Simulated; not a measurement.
# Vibrational response of MoW₂

All numbers below come from DFT PBE, scalar-relativistic, plane waves, PAW. Plane waves to 420 eV; Γ-centred k mesh 12×12×16; Fermi-Dirac smearing of 0.15 eV. No spin polarisation. Phonons by linear response, acoustic sum rule imposed.

The cell, relaxed at this level:
```
CELL_PARAMETERS angstrom
4.49139 0.00000 0.00000
-2.24569 3.88965 0.00000
0.00000 0.00000 2.75216
ATOMIC_POSITIONS crystal
Mo 0.00000 0.00000 0.00000
W 0.33333 0.66667 0.33160
W 0.66667 0.33333 0.66840
```

It was reached by relaxing an invented guess, and it needn't be the stable form of this composition. In a metal, frequencies depend on the k mesh and the smearing, soft modes most. Spin–orbit coupling is left out, which matters for heavy elements.

Question: Is this structure stable against zone-centre distortions?

Answer: Yes, at Γ: no optical mode is imaginary. Strains and other wave vectors aren't tested by this run.

Question: List the optical modes at Γ (i marks imaginary ones).

Answer:
```json
{"frequency (cm⁻¹)": "155", "degeneracy": "1"}
{"frequency (cm⁻¹)": "181", "degeneracy": "2"}
{"frequency (cm⁻¹)": "193", "degeneracy": "1"}
{"frequency (cm⁻¹)": "223", "degeneracy": "2"}
```

The PBE phonon run behind this took 19 min (wall time) on one thread of Intel Xeon Platinum 8175M (Skylake/Cascade Lake), with a peak memory of 1.9 GiB. Command: `dft run input.yaml --threads 1 --pin off --max-ram 2560MiB --backend cpu --events-out ev --progress --plain --runs-dir out`. The host was shared with other jobs. The program was a development build.
